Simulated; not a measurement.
## BeZn3Se4: start and end of a relaxation

The guess for BeZn3Se4 was made by a generator: species swapped into a database cell of VCu3S4 (P-43m, No. 215), with Be on the V sites, Zn on the Cu sites and Se on the S sites. Its size is a rough estimate.

start.cif

```cif
data_structure
_symmetry_space_group_name_H-M 'P-43m'
_symmetry_Int_Tables_number 215
_cell_length_a 5.5990
_cell_length_b 5.5990
_cell_length_c 5.5990
_cell_angle_alpha 90.000
_cell_angle_beta 90.000
_cell_angle_gamma 90.000
_cell_volume 175.52
loop_
_atom_site_label
_atom_site_type_symbol
_atom_site_symmetry_multiplicity
_atom_site_Wyckoff_symbol
_atom_site_fract_x
_atom_site_fract_y
_atom_site_fract_z
_atom_site_occupancy
Be1 Be 1 a 0.00000 0.00000 0.00000 1
Zn1 Zn 3 d 0.50000 0.00000 0.00000 1
Se1 Se 4 e 0.23720 0.23720 0.23720 1
```

Computed with DFT PBE, scalar-relativistic, plane waves, PAW. Cutoff 420 eV, Gaussian smearing, Γ-centred meshes. Cell and atoms relax first on a coarse mesh, the cell is then made exact in the group found at 0.06 to 0.08 Å, and last on a converged mesh; the steps can't lower the symmetry of their start. No spin polarisation.

end.cif

```cif
data_structure
_symmetry_space_group_name_H-M 'P-43m'
_symmetry_Int_Tables_number 215
_cell_length_a 5.8349
_cell_length_b 5.8349
_cell_length_c 5.8349
_cell_angle_alpha 90.000
_cell_angle_beta 90.000
_cell_angle_gamma 90.000
_cell_volume 198.66
loop_
_atom_site_label
_atom_site_type_symbol
_atom_site_symmetry_multiplicity
_atom_site_Wyckoff_symbol
_atom_site_fract_x
_atom_site_fract_y
_atom_site_fract_z
_atom_site_occupancy
Be1 Be 1 a 0.00000 0.00000 0.00000 1
Zn1 Zn 3 d 0.50000 0.00000 0.00000 1
Se1 Se 4 e 0.23281 0.23281 0.23281 1
```

The symmetry stays P-43m (No. 215). The volume per atom grows by 13.2 %, from 21.9 to 24.8 Å³. The shortest distance goes from 2.30 Å (Be–Se) to 2.35 Å (Be–Se).

```yaml
Volume_per_atom: 24.83 Å³
Density: 4.36 g/cm³
Energy_over_the_elements: −0.616 eV/atom
Gap_on_the_6×6×6_mesh_of_the_8-atom_cell: 1.37 eV
```

The zero of energy is the elements' standard structures at the same level; no fitted shifts are applied.

The last run used Gaussian smearing of 0.02 eV. The reference form of Se is held partly by dispersion forces, which this level lacks. Symmetry constrained the relaxation, so the result can be a saddle point. Another cell of the same search, in I-42m, lies 108 meV/atom lower, so this cell isn't the stable form at this level.

Cost: 3 of the runs behind this (PBE cell relaxation; inputs of 8 atoms) needed 20 s to 4.1 min of wall time each, on one thread of Intel Xeon at 2.7 GHz. Launch command: `dft run input.yaml --threads 1 --pin off --max-ram 2560MiB --backend cpu --events-out ev --progress --plain --runs-dir out`. The hosts were shared with other jobs. The program was a development build.
